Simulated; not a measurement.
**MoS2 (P6_3/mmc) at 3 levels of theory**

One geometry, relaxed with PBE; plane waves with PAW potentials, scalar-relativistic. No spin polarisation. Gaps are the least over mesh and band path; pressure is positive in compression, and isn't given for hybrids.

```
CELL_PARAMETERS angstrom
3.18523 0.00000 0.00000
-1.59262 2.75849 0.00000
0.00000 0.00000 14.70075
ATOMIC_POSITIONS crystal
Mo 0.66667 0.33333 0.75000
Mo 0.33333 0.66667 0.25000
S 0.33333 0.66667 0.64372
S 0.33333 0.66667 0.85628
S 0.66667 0.33333 0.14372
S 0.66667 0.33333 0.35628
```

```
 level  cutoff (eV)   k mesh  gap (eV)  pressure (GPa)
   PBE          420  12×12×2      1.43             0.0
r2SCAN          500  12×12×2      1.52            -1.1
 HSE06          420    6×6×2      1.94               -
```

The cell holds layers, chains or molecules and no dispersion correction was added, so their binding is poorly described.

The cell was reached from a generator's guess, though it ends in a space group that the part of the Crystallography Open Database at hand lists for this formula.

Wall time of the runs with 6 atoms in the input, where recorded: PBE cell relaxation (2 runs), 2.8 to 29 s each; PBE single point, 47 s; r2SCAN single point, 64 s; HSE06 single point, 8.4 min. They ran on one thread of AMD EPYC 9R45 (Zen 5). Each time covers all that its run computed. The hosts were shared with other jobs. The program was a development build.
